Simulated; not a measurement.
Method: DFT PBE, scalar-relativistic, plane waves, PAW. All cells share a 420 eV cutoff and Γ-centred k meshes spaced about 0.3 Å⁻¹ or finer (0.25 for metals, 2π included). No spin polarisation.

These are static total energies at zero pressure.

Two relaxed structures of Ru₂C:

1.

```
CELL_PARAMETERS angstrom
4.79887 0.00000 0.00000
0.00000 4.94138 0.00000
0.00000 0.00000 2.90955
ATOMIC_POSITIONS crystal
Ru 0.35315 0.24003 0.00000
Ru 0.64685 0.75997 0.00000
Ru 0.14685 0.74003 0.50000
Ru 0.85315 0.25997 0.50000
C 0.00000 0.00000 0.00000
C 0.50000 0.50000 0.50000
```

2.

```
CELL_PARAMETERS angstrom
2.65918 0.00000 0.00000
-1.32959 2.30292 0.00000
0.00000 0.00000 11.17361
ATOMIC_POSITIONS crystal
Ru 0.66667 0.33333 0.78707
Ru 0.33333 0.66667 0.59613
Ru 0.33333 0.66667 0.21293
Ru 0.66667 0.33333 0.40387
C 0.33333 0.66667 0.01236
C 0.66667 0.33333 0.98764
```

**Question.** Which form is favoured at zero pressure, and by what margin per atom?

**Answer.** Cell 1 is lower, by 43 meV/atom. Cell 1 has the anti-CaCl2 type, space group Pnnm (No. 58), 11.5 Å³/atom and no gap on its mesh; cell 2 has space group P-3m1 (No. 164), 11.4 Å³/atom and no gap. Counting C atoms around Ru (those within 1.25 times the shortest such distance or 1.15 times the sum of covalent radii, 1.27 where that leaves under three; a plus sign parts nearer from farther groups; the shortest distance is added where it exceeds 1.18 times the sum of covalent radii; a slash parts the counts of unlike sites), cell 1 has Ru 3 and cell 2 has Ru 1/4+9 from 4.6 Å. Cell 2 holds C–C nets (shortest 1.56 Å); in cell 1 the shortest C–C distance is 2.91 Å. Even the lower one lies +0.33 eV/atom against the reference forms of the elements (uncorrected), so neither is stable at this level. Both come from trial cells of a structure search, whose lowest cell (Pbcn, 11.5 Å³/atom) lies 23 meV/atom below the lower of the two.

Trial moments fell under 0.15 μB along the way in Pnnm and P-3m1; another start might hold them. With atoms moved at random, cell 1 came back. Cell 2 had no clear such test and can be a saddle point. Some structure types and database cells were kept out of the candidates from the start, so a known form may be missing.

Wall time of the runs, where recorded: PBE single point (2 runs, 6 atoms), 13 to 38 s each; PBE cell relaxation (3 runs, 6 to 12 atoms), 86 s to 7.4 min each. They ran on one thread of Intel Xeon Platinum 8259CL (Skylake/Cascade Lake). Launch command: `dft run input.yaml --threads 1 --pin off --max-ram 2560MiB --backend cpu --events-out ev --progress --plain --runs-dir out`. This isn't a like-for-like benchmark. The hosts were shared, and the program was a development build.
